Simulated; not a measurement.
**ThSb: relaxation**

Input:

```yaml
crystal:
  lattice:
    - [0.0, 3.170003, 3.170003]
    - [3.170003, 0.0, 3.170003]
    - [3.170003, 3.170003, 0.0]
  atoms:
    - { symbol: Th, position: [0.5, 0.5, 0.5] }
    - { symbol: Sb, position: [0.0, 0.0, 0.0] }
  symmetry: { tolerance: 0.0003 }
kpoints:
  mp_grid: { grid: [9, 9, 9], shift: [0, 0, 0] }
magnetization:
  spin_polarized: false
scf:
  occupations: { method: fermi_dirac }
  lower_state_search: "off"
hamiltonian:
  pseudopotentials: { kind: paw }
  xc: r2scan
basis:
  ecutwfc: 500
  fft_grid_basis: typed
relax:
  max_steps: 60
  cell: { p_target: 0.0 }
output:
  forces: true
  stress: true
  eigenvalues: true
  bader: true
  populations: true
  elf: true
  write_potential: true
  volumetric_format: npy
  dos:
    e_range: [-12, 8]
    de: 0.05
    projected: { site_lists: { Sb: [Sb], Th: [Th] } }
  write_density: true
checkpoint:
  read: saved_state
```

Run with:

```bash
dft run input.yaml --threads 2 --pin off --max-ram 3584MiB --backend cpu --events-out ev --progress --plain --runs-dir out
```

Origin of the cell: a known structure type with other elements, at an estimated volume, so it need not be a known compound.

The smearing width isn't typed, so it takes its default of 0.1 eV.

The saved state is a converged single point of the same cell.

Steps («new basis» is an SCF on plane waves selected anew at the same cell):

| step | ΔF (meV/atom) | max force component (eV/Å) | P (GPa) | volume (Å³) | SCF iterations | step was |
| --- | --- | --- | --- | --- | --- | --- |
| 1 | 0.0 | 0.000 | 1.49 | 63.71 | 6 | accepted |
| 2 | 3.3 | 0.000 | -2.06 | 66.54 | 6 | rejected |
| 3 | -2.4 | 0.000 | -0.06 | 64.87 | 10 | accepted |
| 4 | -2.4 | 0.000 | 0.00 | 64.82 | 4 | accepted |
| 5 | -2.5 | 0.000 | 0.00 | 64.82 | 5 | new basis |

Step 1, with forces in eV/Å:

```xyz
2
Lattice="0.000 3.170 3.170 3.170 0.000 3.170 3.170 3.170 0.000" Properties=species:S:1:pos:R:3:forces:R:3 pbc="T T T" step=1
Th    3.170    3.170    3.170    0.000    0.000    0.000
Sb    0.000    0.000    0.000    0.000    0.000    0.000
```

Step 5, with forces in eV/Å:

```xyz
2
Lattice="0.000 3.188 3.188 3.188 0.000 3.188 3.188 3.188 0.000" Properties=species:S:1:pos:R:3:forces:R:3 pbc="T T T" step=5
Th    3.188    3.188    3.188    0.000    0.000    0.000
Sb    0.000    0.000    0.000    0.000    0.000    0.000
```

```yaml
Free_energy_lowered_by: 2.5 meV/atom
Volume_change: 1.74 %
Final_pressure: 0.00 GPa
Relaxation_steps_listed: 5
Formation_energy_elements_under_the_same_functional_gases_as_molecules_uncorrected: -1.097 eV/atom
Gap_on_the_mesh: none (metal)
```

Caveats: no moments, though an odd count or open d shells may carry them; no spin-orbit coupling, though heavy elements are present; the relaxation held the start's symmetry, so the end may be a saddle point.

The run took 22 s on 2 threads of Arm Neoverse V2, with other jobs on the host, peak memory 0.62 GiB, from a saved density.
